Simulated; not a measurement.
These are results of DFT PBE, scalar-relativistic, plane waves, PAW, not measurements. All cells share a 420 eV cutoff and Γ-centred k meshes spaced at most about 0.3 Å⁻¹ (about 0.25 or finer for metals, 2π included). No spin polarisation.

All energies are static (0 K, no zero-point motion).

Question: Which of these relaxed structures of HfSi3 is the lowest in energy?
A.

```xyz
4
Lattice="4.7053 0.0000 0.0000 -2.3526 4.0749 0.0000 0.0000 0.0000 5.1019" Properties=species:S:1:pos:R:3 pbc="T T T"
Hf    0.0000    0.0000    0.0000
Si    0.0000    0.0000    2.5510
Si    0.0000    2.7166    0.0000
Si    2.3526    1.3583    0.0000
```

B.

```xyz
4
Lattice="2.8120 0.0000 0.0000 0.0000 4.7234 0.0000 0.0000 0.0000 5.3279" Properties=species:S:1:pos:R:3 pbc="T T T"
Hf    1.4060    0.0000    2.6639
Si    1.4060    0.0000    0.0000
Si    1.4060    2.3617    1.2435
Si    1.4060    2.3617    4.0844
```

Answer: B. The other, A, lies 0.47 eV/atom higher. Forms: B Pmmm; A anti-Li3N type, P6/mmm. Counting Si atoms around Hf (those within 1.25 times the shortest such distance or 1.15 times the sum of covalent radii, 1.27 where that leaves under three): B has Hf 6; A has Hf 8. B holds Si–Si pairs (shortest 2.49 Å); in A the shortest Si–Si distance is 2.72 Å, near bonding range too. Both come from invented guesses. The lowest form computed isn't among them: it has the TiAl3 (D0_22) type, space group I4/mmm (No. 139), 15.8 Å³/atom and lies 0.38 eV/atom below the best shown. Even the lowest of the cells shown lies +0.26 eV/atom against the elements.

Spin–orbit coupling, which can matter for Hf, is left out. Cells relaxed within their symmetry can be saddle points. Some candidate types were left out of the draw beforehand, so a known form may be missing.
